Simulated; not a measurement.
## PaO2 (fluorite structure): a workflow

Level of theory: DFT, LDA, scalar-relativistic, collinear spin; plane waves to 420 eV with PAW datasets, Γ-centred 10×10×10 mesh, 0.05 eV Gaussian smearing. The datasets are the program's generated set soft_2.

The start was a prototype's sites filled with these elements; the Crystallography Open Database holds the compound in this structure.

The first cell:

```xyz
3
Lattice="0.0000 2.8240 2.8240 2.8240 0.0000 2.8240 2.8240 2.8240 0.0000" Properties=species:S:1:pos:R:3 pbc="T T T"
Pa    0.0000    0.0000    0.0000
O     1.4120    1.4120    1.4120
O     4.2360    4.2360    4.2360
```

Starting moments (μB, in the order of the atoms): 1.0, 0.0, 0.0.

The steps in volume:

```tsv
run	level	k-mesh	kind	V (Å³/atom)	P (GPa)	E − E(final) (meV/atom)	gap on the mesh (eV)	largest moment (μB)
1	LDA	10×10×10	fixed cell	15.01	-26.6	206.6	metal	0.18
2	LDA	10×10×10	fixed cell	14.26	-20.3	95.6	metal	0.00
3	LDA	10×10×10	fixed cell	13.55	-11.9	23.0	metal	0.00
4	LDA	10×10×10	fixed cell	13.14	-5.7	0.0	metal	0.00
```

At this volume the pressure is -5.7 GPa, so the search was stopped short, and this level's equilibrium lies at a smaller volume.

The final structure (symmetry read at 0.01 Å). It takes space group Fm-3m (No. 225, cubic). Conventional cell: a = 5.402 Å, b = 5.402 Å, c = 5.402 Å, α = 90.00°, β = 90.00°, γ = 90.00°. Pa (site symmetry m-3m) has 8 O at 2.34 Å as nearest neighbours. O (site symmetry -43m) is surrounded by 4 Pa at 2.34 Å. (Neighbours are counted to 15 % beyond the shortest distance.)

```tsv
atom	site	symmetry	x	y	z
Pa	4a	m-3m	0.0000	0.0000	0.0000
O	8c	-43m	0.2500	0.7500	0.7500
```

At the final geometry the gap, band path included, is zero (metallic) and no site carries a moment. 

**Why it comes out so.**

With 25 valence electrons in the calculation's cell and no magnetic order, the bands, two electrons each, can't all be full or empty: band theory demands a metal. (Only strong correlation, outside this picture, could make a Mott insulator of it.) Formal charges Pa⁴⁺, O²⁻ leave Pa⁴⁺ with an open 5f¹ shell. Nothing in this functional splits the part-filled shell enough, so f states lie at the Fermi level.

Hund's first rule gives Pa⁴⁺ with 1 f electron 1 unpaired spin, a spin moment of 1 μB; the run has 0.00 μB on Pa (atomic spheres) and 1.84 f electrons on orthogonalised orbitals. The moment has collapsed: the f states behave as band states here.

Spin–orbit coupling, which matters for such heavy elements, is left out. The starting moments died out; a magnetic state reached from other starts isn't excluded.

Cost: 5 timed runs behind this (inputs of 3 atoms) took 1.9 to 4.4 s of wall time each (median 2.3 s), on 4 threads (processor not recorded). Launch command: `dft run input.yaml --threads 4 --pin off --max-ram 4096MiB --backend cpu --events-out ev --progress --plain --runs-dir out`. The program was a development build.
